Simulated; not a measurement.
**Calculated with an electronic-structure code: NaRhS$_{2}$, settings compared**

Launch command:

```bash
dft run input.yaml --threads 1 --pin off --max-ram 2560MiB --backend cpu --events-out ev --progress --plain --runs-dir out
```

Input:

```yaml
crystal:
  lattice:
    - [3.622732, -0.016706, -0.076799]
    - [-1.825834, 3.185902, 0.029696]
    - [-0.1187, -2.135157, 5.886306]
  atoms:
    - { symbol: Na, position: [0.995889, 0.013307, 0.006707] }
    - { symbol: S, position: [0.220093, 0.475676, 0.69708] }
    - { symbol: S, position: [0.761643, 0.52517, 0.277959] }
    - { symbol: Rh, position: [0.4999, 0.984193, 0.498744] }
kpoints:
  mp_grid: { grid: [6, 6, 3], shift: [0.0, 0.0, 0.0] }
magnetization:
  spin_polarized: false
scf:
  occupations: { method: cold, width: 0.0998 }
hamiltonian:
  pseudopotentials: { kind: paw }
  xc: r2scan
  hubbard:
    projectors: all-electron-ortho-atomic
    sites:
      - { species: Rh, l: d, u_eff: 0.73 }
      - { species: S, l: p, u_eff: 0.0 }
    v: [{ species: [Rh, S], l: [d, p], v: 1.06, r_cut: 2.788 }]
basis:
  ecutwfc: 500
output:
  forces: true
  stress: true
  eigenvalues: true
```

Origin of the cell: a cell with some sites substituted, so it need not be a known compound.

Output of this run (shortened):

```
SCF iter   1: F=—  HF=-9720.496121 eV  Δρ=1.21e-1  dr2=1.26e1  dr2_τ=3.50e-1
SCF iter   2: F=—  HF=-9719.403824 eV  S|Δr|=   4.90e-8  Δρ=4.88e-2  dr2=1.21e0  dr2_τ=3.79e-1
SCF iter   3: F=—  HF=-9719.424724 eV  S|Δr|=    0.00e0  Δρ=2.63e-2  dr2=3.56e-1  dr2_τ=1.58e-2
SCF iter   4: F=—  HF=-9719.449939 eV  S|Δr|=    0.00e0  Δρ=4.60e-3  dr2=1.90e-2  dr2_τ=4.67e-4
SCF iter   5: F=—  HF=-9719.448361 eV  S|Δr|=    0.00e0  Δρ=1.63e-3  dr2=2.03e-3  dr2_τ=5.96e-5
SCF iter   6: F=—  HF=-9719.448603 eV  S|Δr|=    0.00e0  Δρ=3.04e-4  dr2=5.10e-5  dr2_τ=8.86e-6
SCF iter   7: F=—  HF=-9719.448634 eV  S|Δr|=    0.00e0  Δρ=8.50e-5  dr2=4.64e-6  dr2_τ=5.72e-7
SCF iter   8: F=—  HF=-9719.448635 eV  S|Δr|=    0.00e0  Δρ=1.97e-5  dr2=3.26e-7  dr2_τ=3.13e-8
SCF iter   9: F=-9719.448636 eV  HF=-9719.448636 eV  S|Δr|=    0.00e0  Δρ=4.53e-6  dr2=1.68e-8  dr2_τ=1.16e-9
SCF 1 converged in 9 iterations: F = -9719.448636 eV  dr2 = 1.68e-8
SCF converged after 9 iterations
Stability not checked: this state was not tested for a lower state beside it, because cold or Methfessel-Paxton smearing, or corrected tetrahedra, fill the levels in a way that the test cannot read (fill_not_monotonic; […]
Free energy (F): -9719.448636 eV
Harris-Foulkes:  -9719.448636 eV  (|F-HF|=5.44e-9)
Internal energy: -9719.448636 eV  (E = F + TS)
E sigma→0 (E₀):  -9719.448636 eV
Fermi energy:    10.037509 eV
--- Per-component energies (eV) ---
  E_band       = -459.263120
  E_kinetic    = 910.322968
  E_local      = -4009.426688  (includes V_loc(G=0)·N_el)
  E_nonlocal   = 528.283715
  E_hartree    = 1489.219733
  E_xc         = -438.197326
  E_vxc        = -559.260684  (∫ρ·V_xc dr)
  E_hubbard    = -0.516001  (on-site DFT+U / exact-exchange correction)
  E_vhub       = -3.963786  (the Hubbard potential's part of the band-sum identity)
  E_paw        = -5091.428774  (= ΣΔE_a)
  E_vpaw       = -338.249131  (= ΣTr[D̂ρ^β])
  E_aug_tail   = 0.000636  (compensation charges beyond the density's cutoff)
  E_vtau       = 34.592533  (kinetic-family band-sum trace: ∫τ·v_τ [+ j·A + Jᵃ·Aᵃ] dr)
  E_ewald      = -3107.091139
  E_core_change = -0.615760  (= ΣΔE_core)
  E_smearing   = 0.000000  (= −TS)
[… 2 lines left out …]
  atom   1  Na    -0.030440    -0.037368    -0.384780
  atom   2  S      1.028466    -0.347454    -0.137476
  atom   3  S     -0.235567    -0.308753     1.338474
  atom   4  Rh    -0.762444     0.693554    -0.816130
  max |Σ_I F_I| component: 8.77e-5 eV/Å
--- Stress (GPa, compression-positive) ---
        1.079989       2.658706       4.883070
        2.658706      -0.884139       0.606185
        4.883065       0.606185       2.984957
  P = ⅓ Tr σ = 1.0603 GPa (10.603 kbar)
Occupation matrices written to <dir>
```

The same input was run again with these changes:

1. `scf.occupations.width` 0.0998 → default; `scf.occupations.method` cold → tetrahedron_uncorrected
2. `scf.lower_state_search` default → standard; `magnetization` { spin_polarized: false } → { spin_polarized: true } (starts: ferro); typed moments: Na1 2, S2 3, S3 3, Rh4 3
3. `scf.algorithm` default → density_mixing; `hamiltonian.hubbard` { projectors: all-electron-ortho-atomic, sites: [{ species: Rh, l: d, u_eff: 0.73 }, { species: S, l: p, u_eff: 0.0 }], v: [{ species: [Rh, S], l: [d, p], v: 1.06, r_cut: 2.788 }] } → { sites: [{ species: Rh, l: d, u_eff: 8.0 }], double_counting: fll }; `scf.convergence.dr2_threshold` default → 1.0e-08
4. `basis.ecutwfc` 500 → "14.7 Ry"

| run | end | SCF iterations | P (GPa) | max force component (eV/Å) | moment (μB) | ΔE(σ→0) (meV/atom) |
| --- | --- | --- | --- | --- | --- | --- |
| base | converged | 9 | 1.06 | 1.338 | – | 0 |
| 1 | converged | 9 | 1.06 | 1.338 | – | 0.00 |
| 2 | converged | 22 | 1.06 | 1.338 | 0.00 | 0.00 |
| 3 | converged | 11 | 1.94 | 1.229 | – | – |
| 4 | converged | 9 | -3.18 | 1.417 | – | 3535.45 |

Energies are compared only where functional, datasets, charge and starting cell are the same.

Not properties of the system: run 4 (too coarse or loose: `basis.ecutwfc` = "14.7 Ry").

Run 2: a starting moment was lost.
Run 4: the cutoff lies below the datasets' advice.

Time of the base run: 27 s of wall time on 1 CPU thread(s) of a shared host, from the program's own first density.
